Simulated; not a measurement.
# LaS (rocksalt): zero-pressure volume and bulk modulus with PBEsol

The task here is to estimate one member of a computed series from the others.

Computed with an electronic-structure code (DFT PBEsol, scalar-relativistic, plane waves, PAW, unless a step's input says otherwise).

1 further run of the same task is left out (it didn't finish).

**Starting point**

The structure is cubic, space group Fm-3m (No. 225). The conventional cell has a = 5.842 Å, b = 5.842 Å, c = 5.842 Å, α = 90.00°, β = 90.00°, γ = 90.00°. Around La (site symmetry m-3m) lie 6 S at 2.92 Å. Around S (site symmetry m-3m) lie 6 La at 2.92 Å.

Structure file:

```
La S
1.0
     0.00000    2.92100    2.92100
     2.92100    0.00000    2.92100
     2.92100    2.92100    0.00000
La S
1 1
Cartesian
  2.9210 2.9210 2.9210
  0.0000 0.0000 0.0000
```

At PBE, an earlier run found 1.78 GPa for this cell of 24.923 Å³/atom (8×8×8 mesh), no gap.

Set-up of the first run:

Contents of input.yaml:

```yaml
crystal:
  lattice:
    - [0.0, 2.9210009391, 2.9210009391]
    - [2.9210009391, 0.0, 2.9210009391]
    - [2.9210009391, 2.9210009391, 0.0]
  atoms:
    - { symbol: La, position: [0.5, 0.5, 0.5] }
    - { symbol: S, position: [0.0, 0.0, 0.0] }
basis:
  ecutwfc: 420
  ecutrho_ratio: 4
kpoints:
  mp_grid: { grid: [8, 8, 8] }
hamiltonian:
  xc: pbesol
scf:
  occupations: { method: gaussian, width: 0.05 }
output:
  forces: true
  stress: true
  eigenvalues: true
```

Started as:

```console
$ dft run input.yaml --threads 4 --pin off --max-ram 6144MiB --backend cpu --events-out ev --progress --plain --runs-dir out
```

Among the steps run: At the given cell; Stepping to 24.661 Å³/atom; Stepping to 24.469 Å³/atom; Volume × 0.98 of the new zero; Volume × 1.02 of the new zero; Volume × 0.96 of the new zero; Volume × 1.04 of the new zero.

One of the session's tables, all rows but one given; the rest of the session is left out.

```
volume (Å³/atom)  energy (meV/atom)  pressure (GPa)
          23.491              11.77            4.01
          23.980                  ?               ?
          24.469               0.00            0.00
          24.959               2.65           -1.70
          25.448              10.20           -3.21
```

Estimate the missing values for volume (Å³/atom) = 23.980.

Worked estimate for «energy (meV/atom)». A straight line through the neighbours (23.491, 11.77) and (24.469, 0.00) gives 11.77 + (0.00 − 11.77) × (23.980 − 23.491) / (24.469 − 23.491) = 5.88; a parabola fitted to 3 rows on both sides gives 3.04.

The run gave: energy (meV/atom): 2.83; pressure (GPa): 1.89. In «energy (meV/atom)» the line misses by +3.05 and the parabola by +0.21.

volume (Å³/atom), energy (meV/atom) and a bar:
```
    23.49       11.8 ##############################
    23.98        2.8 #######
    24.47        0.0 
    24.96        2.6 #######
    25.45       10.2 ##########################
```

Wall times with 2 atoms in the input, where recorded: PBEsol single point (7 runs), 0.46 to 0.47 s each; PBE single point, 0.87 s. They ran on 4 threads of Arm Neoverse V2. Each time covers all that its run computed. The hosts were shared with other jobs. The program was a development build.
